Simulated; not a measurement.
Free-standing sheet of LaP, relaxed with PBE+D3(BJ):

```yaml
crystal:
  lattice:
    - [4.80102, 0.00000, 0.00000]
    - [-2.40051, 4.15780, 0.00000]
    - [0.00000, 0.00000, 28.00000]
  periodic: [true, true, false]
  atoms:
    - { symbol: La, position: [0.33333, 0.66667, 0.50000] }
    - { symbol: P, position: [0.66667, 0.33333, 0.50000] }
```

All runs: unnamed code, plane waves and PAW. First level: PBE+D3(BJ), scalar-relativistic. Cutoff 420 eV; k points 9×9×1 on the computed 2-atom cell (Γ-centred); Gaussian smearing, width 0.02 eV; no spin polarisation. The sheet is isolated along c (Coulomb cut-off).

```json
{"Band gap on the sampled k points": "1.18 eV", "Least direct gap": "1.47 eV", "Ionisation potential from the Kohn-Sham band edge": "3.56 eV", "Electron affinity from the Kohn-Sham band edge": "2.38 eV"}
```

(1) What does r2SCAN give at the same atoms (9×9×1 mesh, 500 eV)?

Spin-orbit coupling is left out, which matters for the bands of heavy elements. Empty f levels come out too low without a Hubbard U and can form the conduction band's edge or flat bands above it. The sheet is a generated trial structure of the honeycomb type, which may not exist. An odd k mesh misses the midpoints of the zone's edges, so a slab's gap and band edges read on it can be off.

## Answers

(1) Band gap on the sampled k points 1.56 eV; least direct gap 1.69 eV; ionisation potential from the Kohn-Sham band edge 3.69 eV; electron affinity from the Kohn-Sham band edge 2.13 eV.

Wall-clock times with 2 atoms in the input: r2SCAN single point, 21 s; PBE+D3(BJ) cell relaxation, 42 s. They ran on 2 threads of Arm Neoverse V2. Launch command: `dft run input.yaml --threads 2 --pin off --max-ram 5632MiB --backend cpu --events-out ev --progress --plain --runs-dir out`. The times give a sense of scale, and aren't a controlled comparison. The hosts were shared, and the program was a development build.
